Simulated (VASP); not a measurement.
System: TiFe (CsCl type, first atom moved by 0.06 Å along [111]), 2 atoms in the cell.

POSCAR
```
TiFe
1.0
     2.95000    0.00000    0.00000
     0.00000    2.95000    0.00000
     0.00000    0.00000    2.95000
Ti Fe
1 1
Direct
  0.01174 0.01174 0.01174
  0.50000 0.50000 0.50000
```

Potentials: Ti_sv Fe_pv; k-mesh 4×4×4 Γ-centred; Fermi–Dirac smearing of 0.1 eV; no spin polarisation.

With this INCAR (orbitals from an earlier step on the same cell) the electronic loop of VASP did not converge:
```
ISMEAR = -1
SIGMA = 0.1
ISIF = 2
LHFCALC = .TRUE.
GGA = PE
HFSCREEN = 0.20787
NBANDS = 20
LASPH = .TRUE.
LMAXMIX = 4
NELM = 60
LREAL = .FALSE.
EDIFF = 1E-6
ALGO = Normal
PREC = Accurate
ENCUT = 381.2
ISTART = 1
```

Q: Which change made it converge?

A: A retry of this HSE06 run converged with NELM = 200, ALGO = All, ISEARCH = 1. This is one of several that fit.

Potentials made with PBE were used with another functional.

The VASP run behind this (2 atoms in its input) took 27 min (wall time) on one MPI rank (processor not recorded). Launch command: `vasp_std`. The host was shared, so the time is rough.
